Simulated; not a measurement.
# HfIr3 (AuCu3 type): other levels of theory at one geometry

An exercise on one series of results from a longer session: the logs are not shown, and one member is left open.

Computed with an electronic-structure code (DFT at several levels, plane waves, PAW, unless a step's input says otherwise).

1 further run of the same task is left out (set aside as unsound or not needed). Runs told in other sessions of the task aren't counted.

## The system as given

It takes space group Pm-3m (No. 221, cubic). The conventional cell has a = 3.968 Å, b = 3.968 Å, c = 3.968 Å, α = 90.00°, β = 90.00°, γ = 90.00°. Around Hf (site symmetry m-3m) lie 12 Ir at 2.81 Å. Ir (site symmetry 4/mmm) is surrounded by 4 Hf at 2.81 Å and 8 Ir at 2.81 Å.

Structure file:

```xyz
4
Lattice="3.9682 0.0000 0.0000 0.0000 3.9682 0.0000 0.0000 0.0000 3.9682" Properties=species:S:1:pos:R:3 pbc="T T T"
Hf    0.0000    0.0000    0.0000
Ir    0.0000    1.9841    1.9841
Ir    1.9841    1.9841    0.0000
Ir    1.9841    0.0000    1.9841
```

This cell comes from an earlier session at PBE: 15.622 Å³/atom at -0.02 GPa, on a 8×8×8 mesh, a metal on this mesh.

Levels to run: PBE+SOC; r²SCAN; PBEsol; LDA. Hardware: 2 threads of Arm Neoverse V2, shared host.

The first run:

Input file input.yaml:

```yaml
crystal:
  lattice:
    - [3.9682151738, 0.0, 0.0]
    - [0.0, 3.9682151738, 0.0]
    - [0.0, 0.0, 3.9682151738]
  atoms:
    - { symbol: Hf, position: [0.0, 0.0, 0.0] }
    - { symbol: Ir, position: [0.0, 0.5, 0.5] }
    - { symbol: Ir, position: [0.5, 0.5, 0.0] }
    - { symbol: Ir, position: [0.5, 0.0, 0.5] }
basis:
  ecutwfc: 420
  ecutrho_ratio: 4
kpoints:
  mp_grid: { grid: [8, 8, 8] }
hamiltonian:
  xc: pbe
scf:
  occupations: { method: gaussian, width: 0.05 }
output:
  forces: true
  stress: true
  eigenvalues: true
  populations: true
  dos: { projected: true, de: 0.02 }
  write_density: true
  write_potential: true
  elf: true
  volumetric_format: npy
magnetization:
  noncollinear: true
  spin_orbit: true
```

The run is started by

```sh
$ dft run input.yaml --threads 2 --pin off --max-ram 2662MiB --backend cpu --events-out ev --progress --plain --runs-dir out
```

Among the steps run: PBE+SOC; r²SCAN; PBEsol; LDA.

One of the session's tables, all rows but one given; the rest of the session is left out.

```
  level  pressure (GPa)
    PBE             0.0
    LDA           -14.9
 PBEsol               ?
PBE+SOC             0.1
 r²SCAN            -5.6
```

Q: Estimate the row for PBEsol from the others.

As computed: pressure (GPa): -9.5. In the column «pressure (GPa)» it lies between LDA (-14.9) and r²SCAN (-5.6).

The pressure runs from -14.9 GPa (LDA) to 0.1 GPa (PBE+SOC); a negative pressure means that level wants a smaller cell, a positive one a larger cell. Total energies of different levels have different zeros and can't be compared.

Wall-clock times with 4 atoms in the input: LDA single point, 3.6 s; PBEsol single point, 3.6 s; r2SCAN single point, 9 s; PBE single point, 24 s; PBE single point with spin-orbit coupling, 37 s. They ran on 2 threads of Arm Neoverse V2. This isn't a like-for-like benchmark. The machines were shared with other jobs. The program was a development build.
